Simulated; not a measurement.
Single sheet of MoS2 (a trial structure of the 1T type):

```xyz
3
Lattice="3.1359 0.0000 0.0000 -1.5679 2.7157 0.0000 0.0000 0.0000 32.0000" Properties=species:S:1:pos:R:3 pbc="T T F"
Mo    0.0000    0.0000   16.0000
S     0.0000    1.8105   17.6082
S     1.5679    0.9052   14.3918
```

These are results of an electronic-structure code, DFT PBE+D3(BJ), scalar-relativistic, plane waves, PAW, not measurements. Plane waves to 420 eV, a k mesh through Γ of 18×18×1 on the computed 6-atom cell and Gaussian smearing (0.10 eV); no spin polarisation. No periodic images along c.

Two copies are stacked at this cell; shifts count in fractions of a and b, turns are about the origin, and heights relax. Binding counts from two free sheets, negative where bound; one atom of each layer keeps its place in the plane.

**Question.** What binding, spacing and gap does each stacking have?

**Answer.**
| stacking | binding (meV/Å²) | centre to centre (Å) | between outer atoms (Å) | gap (mesh and path) |
| --- | --- | --- | --- | --- |
| Upper layer shifted by (0, 0) | -35.1 | 5.97 | 2.77 | none (metal or semimetal) |
| Upper layer shifted by (0.333, 0.667) | -39.2 | 5.94 | 2.73 | none (metal or semimetal) |
| Upper layer shifted by (0.667, 0.333) | -24.1 | 6.59 | 3.38 | none (metal or semimetal) |
| Upper layer shifted by (0.5, 0) | -29.0 | 6.32 | 3.11 | none (metal or semimetal) |
| Upper layer turned by 180 degrees and shifted by (0, 0) | -23.7 | 6.61 | 3.40 | none (metal or semimetal) |
| Upper layer turned by 180 degrees and shifted by (0.333, 0.667) | -38.4 | 5.91 | 2.70 | none (metal or semimetal) |
| Upper layer turned by 180 degrees and shifted by (0.667, 0.333) | -38.4 | 5.91 | 2.70 | none (metal or semimetal) |
| Upper layer turned by 180 degrees and shifted by (0.5, 0) | -34.9 | 6.03 | 2.83 | none (metal or semimetal) |

Cost: 9 runs of about 22 core-minutes in all, on Intel Xeon 6975P-C (Granite Rapids) (shared hosts).